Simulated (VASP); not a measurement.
# KBr: optical spectrum of independent particles, by functional and spin-orbit coupling

KBr, Fm-3m (no. 225), 2 atoms in the cell.

| Functional | Spin-orbit coupling | ε at zero frequency, electronic | Refractive index at 633 nm | Refractive index at 1064 nm | Direct gap on the mesh (eV) | Time (s) |
|---|---|---|---|---|---|---|
| PBE | no | 2.79 | 1.70 | 1.68 | 4.43 | 6.3 |
| LDA | no | 2.92 | 1.75 | 1.72 | 4.04 | 5.3 |
| PBEsol | no | 2.84 | 1.72 | 1.70 | 4.28 | 6.7 |
| r2SCAN | no | 2.61 | 1.64 | 1.62 | 5.08 | 34 |
| SCAN | no | 2.61 | 1.64 | 1.62 | 5.03 | 27 |
| PBE | yes | 2.80 | 1.70 | 1.68 | 4.27 | 18 |

Limits: The pull between electron and hole is left out; the onset follows the functional's gap, which semilocal functionals usually make too small.

## Input of the first row

INCAR:
```
SYSTEM = KBr
PREC     = Accurate       ! precision mode
ENCUT    = 300            ! plane-wave cutoff, eV
ISMEAR   = 0              ! smearing method
SIGMA    = 0.02           ! smearing width, eV
EDIFF    = 1E-7           ! SCF threshold, eV
LASPH    = .TRUE.         ! aspherical terms in the spheres
KPAR     = 4            
LWAVE    = .TRUE.         ! write WAVECAR
LCHARG   = .FALSE.        ! write CHGCAR
LOPTICS  = .TRUE.         ! frequency-dependent dielectric function
ALGO     = Normal         ! electronic algorithm
NBANDS   = 24             ! bands
NEDOS    = 2000           ! points of the DOS
CSHIFT   = 0.1          
GGA      = PE             ! functional
```

KPOINTS:
```
k-points
0
Gamma
  8 8 8
```

POSCAR:
```
KBr
1.0
    0.0000000000      3.3000000000      3.3000000000
    3.3000000000      0.0000000000      3.3000000000
    3.3000000000      3.3000000000      0.0000000000
Br K
1 1
Direct
    0.5000000000      0.5000000000      0.5000000000
    0.0000000000      0.0000000000      0.0000000000
```

Commands:
```
cat potpaw_PBE.64/Br/POTCAR potpaw_PBE.64/K_sv/POTCAR > POTCAR
mpirun -np 4 vasp_std > vasp.out
```

Changes of the last row against the first:
```
- NBANDS = 24
+ NBANDS = 48
+ LSORBIT = True
+ MAGMOM = 6*0
+ GGA_COMPAT = False
- mpirun -np 4 vasp_std > vasp.out
+ mpirun -np 4 vasp_ncl > vasp.out
```

VASP 6.6.1 took 6.3 s on 4 cores (Intel Xeon 6975P-C (Granite Rapids)), a shared host.
